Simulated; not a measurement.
Replacing La in LaZn

Method: PBE, scalar-relativistic; spin polarisation where moments were expected; PAW, 420 eV, Gaussian smearing of 0.05 eV.

LaZn was relaxed to zero pressure in the CsCl-type structure.

Symmetry: Pm-3m, No. 221, cubic system. The conventional cell has a = 3.763 Å, b = 3.763 Å, c = 3.763 Å, α = 90.00°, β = 90.00°, γ = 90.00°. La (site symmetry m-3m) is surrounded by 8 Zn at 3.26 Å. Zn (site symmetry m-3m) is surrounded by 8 La at 3.26 Å. Neighbours are those within 15 % of a site's shortest distance, so a longer bond may be listed from one end only.

Results for LaZn: a (Å) 3.763, V (Å³/atom) 26.63, shortest unlike bond (Å) 3.26, gap (eV) metal, largest moment (μB) 0.00, moments none (spin off), B0 (GPa) 47, E_f (eV/atom) -0.31.

**Question.** All La is replaced by Gd and the cell relaxed again in the same space group. What comes out?

**Answer.** GdZn: a (Å) 3.606, V (Å³/atom) 23.45, shortest unlike bond (Å) 3.12, gap (eV) metal, largest moment (μB) 7.16, moments parallel, B0 (GPa) 55, E_f (eV/atom) -0.36.

The volume changes by −11.9 %, or −4.2 % in mean length, and the shortest unlike bond by -0.14 Å. The bulk modulus goes from 46.7 to 54.7 GPa. From La to Gd the volume falls from 26.63 to 23.45 Å³/atom, 0.59 % in length per added proton. This is the lanthanide contraction: the added 4f electrons screen the growing nuclear charge poorly, so the outer shells shrink.

The magnetic order is the one that the runs kept or chose among a few; it needn't be the lowest. Without a U the 4f levels of Gd lie too near the Fermi level. The heavy elements are treated without spin–orbit coupling. E_f is the formation energy from the elements run alike, at 0 K, without zero-point energy; it is good to about 0.01 eV/atom as a calculation, less where an element has an open f shell.

All runs used the PAW datasets of the set soft_2.

Cost: 16 of the runs behind this (inputs of 2 atoms) took 1.9 to 18 s of wall time each (median 5.4 s), on 2 threads of Arm Neoverse V1 or Arm Neoverse V2. Launch command: `dft run input.yaml --threads 2 --pin off --max-ram 2662MiB --backend cpu --events-out ev --progress --plain --runs-dir out`. The hosts were shared, so the times are rough. The program was a development build.
